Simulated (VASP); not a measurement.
A run of VASP 6.6.1 is set up as follows.

Contents of INCAR:

```
ALGO     = Normal         # electronic algorithm
EDIFF    = 1E-6           # SCF threshold, eV
ENCUT    = 450            # plane-wave cutoff, eV
ISIF     = 2              # what is computed and relaxed
ISMEAR   = 0              # smearing method
LASPH    = True           # aspherical terms in the spheres
LCHARG   = False          # write CHGCAR
LMIXTAU  = True         
LREAL    = False          # projectors in reciprocal space
LWAVE    = False          # write WAVECAR
METAGGA  = R2SCAN         # meta-GGA
NELM     = 60             # most SCF steps
PREC     = Accurate       # precision mode
SIGMA    = 0.02           # smearing width, eV
```

KPOINTS

```
k-points
0
Gamma
  2 2 2
```

The input POSCAR:

```
Si4HO8
1.0
    7.4000000000      0.0000000000      0.0000000000
    0.0000000000      7.4000000000      0.0000000000
    0.0000000000      0.0000000000      7.4000000000
Si O H
8 16 2
Direct
    0.0000000000      0.0000000000      0.0000000000
    0.0000000000      0.5000000000      0.5000000000
    0.5000000000      0.5000000000      0.0000000000
    0.5000000000      0.0000000000      0.5000000000
    0.7500000000      0.2500000000      0.7500000000
    0.2500000000      0.2500000000      0.2500000000
    0.2500000000      0.7500000000      0.7500000000
    0.7500000000      0.7500000000      0.2500000000
    0.1250000000      0.1250000000      0.1250000000
    0.8750000000      0.3750000000      0.6250000000
    0.3750000000      0.6250000000      0.8750000000
    0.6250000000      0.8750000000      0.3750000000
    0.3750000000      0.8750000000      0.6250000000
    0.8750000000      0.6250000000      0.3750000000
    0.6250000000      0.3750000000      0.8750000000
    0.1250000000      0.6250000000      0.6250000000
    0.8750000000      0.8750000000      0.1250000000
    0.3750000000      0.1250000000      0.3750000000
    0.3750000000      0.3750000000      0.1250000000
    0.8750000000      0.1250000000      0.8750000000
    0.6250000000      0.1250000000      0.6250000000
    0.1250000000      0.8750000000      0.8750000000
    0.1250000000      0.3750000000      0.3750000000
    0.6250000000      0.6250000000      0.1250000000
    0.4364864900      0.5000000000      0.5000000000
    0.5635135100      0.5000000000      0.5000000000
```

Potentials or basis: VASP PAW PBE potentials, release 64 (Si, O, H).

Run with:

```bash
$ cat potpaw_PBE.64/Si/POTCAR potpaw_PBE.64/O/POTCAR potpaw_PBE.64/H/POTCAR > POTCAR
$ mpirun -np 1 vasp_std > vasp.out
```

(1) Predict the largest force.

(2) Estimate the band gap on the k mesh.

## Answers

(1) 4.027 eV/Å.

(2) 6.30 eV, indirect (least direct gap 6.32 eV).

Caveat: the k mesh is coarse (spacing up to 0.42 Å⁻¹), so the values aren't converged; the PAW data sets were made with another functional, which shifts forces and pressure a little.

Cost: the r2SCAN single point behind this (26 atoms in its input) took 9.5 min on one MPI rank of Intel Xeon 6975P-C (Granite Rapids). The host was shared with other jobs, which can slow a run.
